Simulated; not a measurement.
Computed with an electronic-structure code, DFT PBE, scalar-relativistic, plane waves, PAW. All cells share a 420 eV cutoff and Γ-centred k meshes spaced about 0.3 Å⁻¹ or finer (0.25 for metals, 2π included). No spin polarisation.

Relaxed structures of Sb₃S₅, with energies over the first row. Coordination counts S atoms around Sb (those within 1.25 times the shortest such distance or 1.15 times the sum of covalent radii; a plus sign parts nearer from farther groups; the shortest distance is added where it is long for a bond; a slash parts the counts of unlike sites).

```
#    form                 sites  V (Å³/atom)          coordination  ΔE (meV/atom)
1    P4mm   Sb 1b, 2c; S 4d, 1b         31.6              Sb 4/1+4              0
2  I4/mcm  Sb 8h, 4a; S 16l, 4c         21.4  Sb 4+4/10 from 3.0 Å             21
```

A further structure, relaxed alike:

```yaml
crystal:
  lattice:
    - [3.86218, 0.00000, 0.00000]
    - [-1.93109, 3.34475, 0.00000]
    - [0.00000, 0.00000, 17.15331]
  atoms:
    - { symbol: Sb, position: [0.00000, 0.00000, 0.50000] }
    - { symbol: Sb, position: [0.33333, 0.66667, 0.10782] }
    - { symbol: Sb, position: [0.66667, 0.33333, 0.89218] }
    - { symbol: S, position: [0.66667, 0.33333, 0.58719] }
    - { symbol: S, position: [0.33333, 0.66667, 0.41281] }
    - { symbol: S, position: [0.66667, 0.33333, 0.19305] }
    - { symbol: S, position: [0.33333, 0.66667, 0.80695] }
    - { symbol: S, position: [0.00000, 0.00000, 0.00000] }
```

Problem. Place it among the others.

Solution. It is the lowest, 135 meV/atom below row 1, with space group P-3m1 (No. 164) and 27.7 Å³/atom. Counting S atoms around Sb, this cell has Sb 6 and row 1 has Sb 4/1+4. Sb on a site of symmetry -3m has 6 S at 2.68 Å; around Sb on a site of symmetry 3m lie 3 S at 2.67 Å and 3 S at 2.90 Å; S on a site of symmetry 3m has 3 Sb at 2.68 Å; S on a second site of symmetry 3m is surrounded by 3 Sb at 2.67 Å; 1 more site not described.

For metals, differences of a few meV/atom aren't resolved. No dispersion correction is applied, so the spacing and binding between layers, chains or molecules are poorly described (P-3m1, P4mm), and this can change margins and order among such cells. Spin–orbit coupling, which can matter for Sb, is left out. In P-3m1, P4mm an odd number of electrons in the primitive cell allows no gap without spin; a larger cell or a magnetic state could open one. With atoms moved at random, the further cell came back. Row 1 and row 2 had no clear such test and can be saddle points. Some candidate types were left out of the draw beforehand, so a known form may be missing.

Wall-clock times, where recorded: PBE cell relaxation (3 runs, 8 to 16 atoms), 1.7 to 9.3 min each on one thread; PBE phonon run, 23 min on 3 threads. They ran on Intel Xeon at 2.5 GHz (Skylake/Cascade Lake). Launch command of the longest: `dft run input.yaml --threads 3 --pin off --max-ram 7680MiB --backend cpu --events-out ev --progress --plain --runs-dir out`. Each time covers all that its run computed. The hosts were shared, so the times are rough. The program was a development build.
